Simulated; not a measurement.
Cu Kα1 powder pattern (kinematic, no thermal factors).
```tsv
2θ (°)	relative intensity
17.17	2
21.27	6
27.46	7
30.27	1
34.74	26
35.00	100
41.09	2
43.33	28
48.76	2
52.07	3
56.69	25
61.25	2
62.44	18
62.95	9
73.31	3
73.94	11
74.10	22
89.17	7
```

The pattern is computed from a structure relaxed with DFT PBE, scalar-relativistic, plane waves, PAW, and for the lanthanide a 4f-in-core norm-conserving potential. No spin polarisation. Its elements are Dy, Se, Zr.

Q: Give the structure.

A: DyZr$_{2}$Se.
Space group P4/mmm (No. 123). a = 4.173 Å, b = 4.173 Å, c = 5.161 Å, α = 90.00°, β = 90.00°, γ = 90.00°
```
atom  site  symmetry       x       y       z
  Dy    1a     4/mmm  0.0000  0.0000  0.0000
  Zr    2e      mmm. 0.5000  0.0000  0.5000
  Se    1c     4/mmm  0.5000  0.5000  0.0000
```

A pattern alone doesn't exclude other cells with like lines; this is the one computed.

Another cell of DyZr2Se relaxed alike, in P4/mmm, lies 120 meV/atom lower, so this cell isn't the stable form at this level.

It was reached by relaxing an invented guess, and it needn't be the stable form of this composition.

The lanthanide is trivalent by construction, without f bands, f moments or other valences.

Wall time of the runs with 4 atoms in the input, where recorded: PBE single point, 2.8 min; PBE cell relaxation (2 runs), 6 to 7 min each. They ran on one thread of Intel Xeon Platinum 8259CL (Skylake/Cascade Lake). The times give a sense of scale, and aren't a controlled comparison. The hosts were shared, so the times are rough. The program was a development build.
